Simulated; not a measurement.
# GdRh (CsCl type): zero-pressure volume and bulk modulus with revPBE + D3(BJ)

One table from this session's results is given with a row withheld; the runs are named, their logs left out.

Computed with an electronic-structure code (DFT revPBE + D3(BJ) with U = 6 eV on Gd 4f, scalar-relativistic, plane waves, PAW, unless a step's input says otherwise).

1 further run of the same task is left out (set aside as unsound or not needed).

### The starting structure

It takes space group Pm-3m (No. 221, cubic). The conventional cell has a = 3.435 Å, b = 3.435 Å, c = 3.435 Å, α = 90.00°, β = 90.00°, γ = 90.00°. Around Gd (site symmetry m-3m) lie 8 Rh at 2.97 Å. Rh (site symmetry m-3m) has 8 Gd at 2.97 Å as nearest neighbours.

Coordinates:

```
CELL_PARAMETERS angstrom
3.43500 0.00000 0.00000
0.00000 3.43500 0.00000
0.00000 0.00000 3.43500
ATOMIC_POSITIONS crystal
Gd 0.00000 0.00000 0.00000
Rh 0.50000 0.50000 0.50000
```

At PBE+U (U_eff = 6 eV on Gd 4f), an earlier run found 3.79 GPa for this cell of 20.265 Å³/atom (8×8×8 mesh), no gap, moments in the atoms' spheres Gd 7.09 μB. The cell is compressed at this level.

Set-up of the first run:

input.yaml

```yaml
crystal:
  lattice:
    - [3.4350017551, 0.0, 0.0]
    - [0.0, 3.4350017551, 0.0]
    - [0.0, 0.0, 3.4350017551]
  atoms:
    - { symbol: Gd, position: [0.0, 0.0, 0.0], spin: 7.8 }
    - { symbol: Rh, position: [0.5, 0.5, 0.5] }
basis:
  ecutwfc: 420
  ecutrho_ratio: 4
kpoints:
  mp_grid: { grid: [8, 8, 8] }
hamiltonian:
  xc: revpbe
  dispersion: d3bj
  hubbard: { sites: [{ species: Gd, l: f, u_eff: 6.0 }] }
scf:
  occupations: { method: gaussian, width: 0.05 }
  lower_state_search: "off"
output:
  forces: true
  stress: true
  eigenvalues: true
  populations: true
  hubbard: { sites: [{ species: Gd, l: f }] }
magnetization:
  spin_polarized: true
checkpoint:
  read: start.run
  write: ck
  compress: false
  write_wavefunctions: false
  write_every: 100000
```

start.run holds the state of a PBE+U run on this cell.

Launch:

```
dft run input.yaml --threads 4 --pin off --max-ram 6144MiB --backend cpu --events-out ev --progress --plain --runs-dir out
```

Among the steps run: At the given cell; Stepping to 19.900 Å³/atom; Stepping to 19.777 Å³/atom; Volume × 0.98 of the new zero; Volume × 1.02 of the new zero; Volume × 0.96 of the new zero; Volume × 1.04 of the new zero.

One of the session's tables, all rows but one given; the rest of the session is left out.

It belongs to the step «Energy and pressure against volume». 

```
volume (Å³/atom)  energy (meV/atom)  pressure (GPa)
          18.986              12.42            5.23
          19.381               2.97            2.47
          19.777               0.00            0.00
          20.172                  ?               ?
          20.568              10.82           -4.20
```

Q: Estimate the row for volume (Å³/atom) = 20.172 from the others.

Worked estimate for «energy (meV/atom)». A straight line through the neighbours (19.777, 0.00) and (20.568, 10.82) gives 0.00 + (10.82 − 0.00) × (20.172 − 19.777) / (20.568 − 19.777) = 5.40; a parabola fitted to 3 rows on both sides gives 2.61.

As computed: energy (meV/atom): 2.81; pressure (GPa): -2.21. In «energy (meV/atom)» the line misses by +2.59 and the parabola by -0.20.

To keep in mind: Warnings in the runs' records: filled band counts differ across k points.

Time and hardware: 8 of the runs behind this (inputs of 2 atoms) needed 2.1 to 3.5 s of wall time each (median 3 s), on 4 threads of Arm Neoverse V1. Among them: PBE+U single point, 2.1 s. The hosts were shared, so the times are rough. The program was a development build.
